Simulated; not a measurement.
Bands of Be

```yaml
crystal:
  lattice:
    - [0.00000, 1.57895, 1.57895]
    - [1.57895, 0.00000, 1.57895]
    - [1.57895, 1.57895, 0.00000]
  atoms:
    - { symbol: Be, position: [0.00000, 0.00000, 0.00000] }
```

The cell was built from the fcc type and relaxed in the same program, and has space group Fm-3m; it needn't be a known or the stable phase.

All numbers below come from an electronic-structure code, DFT, r2SCAN, all-electron LAPW, scalar-relativistic.

Sampling and basis: a Γ-centred 20×20×20 k mesh, Fermi–Dirac smearing of 0.08 eV, basis error target 0.5 meV/atom, no spin polarisation.

Points in fractions of the reciprocal vectors of this cell: Γ (0, 0, 0), X (0.5, 0, 0.5), U (0.625, 0.25, 0.625), K (0.375, 0.375, 0.75), L (0.5, 0.5, 0.5), W (0.5, 0.25, 0.75). The path joins them by straight lines in the order Γ–X–U–K–Γ–L–W–X; legs that retrace an earlier one aren't tabulated. Energies are in eV from the Fermi level.

Question: Is there a gap?

Answer: none: bands cross the Fermi level, a metal.

Question: List the levels between -5 and 5 eV at the symmetry points.

Answer: 
Γ: none in this range
X: -2.74, 3.91
U: -0.81, 0.46
K: -0.81, 0.46
L: -0.05
W: 1.11 (×2), 3.27

The run behind this took 3.8 s (wall time) on one thread of Arm Neoverse V2. Launch command: `dft run input.yaml --threads 1 --pin off --max-ram 2048MiB --backend cpu --events-out ev --progress --plain --runs-dir out`. The host was shared, and the program was a development build.
